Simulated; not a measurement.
# Two states of Sr$_{2}$Ni$_{2}$O$_{3}$

```yaml
crystal:
  lattice:
    - [3.56683, 0.00830, 0.00772]
    - [1.76446, -8.18792, -0.01827]
    - [-0.00844, -0.01059, -3.92877]
  atoms:
    - { symbol: Sr, position: [0.31767, 0.34417, 0.74964] }
    - { symbol: Sr, position: [0.64470, 0.65788, 0.26418] }
    - { symbol: Ni, position: [0.09144, 0.87782, 0.73294] }
    - { symbol: Ni, position: [0.89910, 0.09743, 0.20326] }
    - { symbol: O, position: [0.96386, 0.10212, 0.75204] }
    - { symbol: O, position: [0.09175, 0.89460, 0.21270] }
    - { symbol: O, position: [0.79783, 0.34353, 0.27662] }
```

Method: PBE; PAW, plane waves to 420 eV, 5×3×5 (shifted by 0, 0, 0.5 steps) mesh, fermi-dirac occupations (width 0.1 eV), atoms fixed.

State A: Ni3 up (collinear spin). State B: no moments (no spin polarisation).

Task: Compare the two self-consistent states.

Result: State A is lower by 2.5 meV an atom at zero smearing; in free energy at this smearing B lies +1.2 meV an atom from A. So small a gap isn't resolved on this mesh where a state is a metal.

```tsv
state	free energy (meV/atom)	largest moment in a small sphere (μB)	net moment (μB/cell)	gap on mesh (eV)	pressure (GPa)	largest force (eV/Å)
A	0.0	0.43	0.39	metal	2.4	4.33
B	1.2	0.00	0.00	metal	2.1	4.21
```

Origin: a cell with a point defect, so it need not be a known compound. Caveats: semilocal functionals often miss the gap of such magnets; the k mesh is coarse if the cell is a metal; atoms or cell far from equilibrium; no spin polarisation, so a magnetic state may lie lower.

Time and hardware: of two timed runs behind this (inputs of 7 atoms), the shorter took 2.1 min of wall time and the longer 3.5 min, on one thread (processor not recorded). The program was a development build.
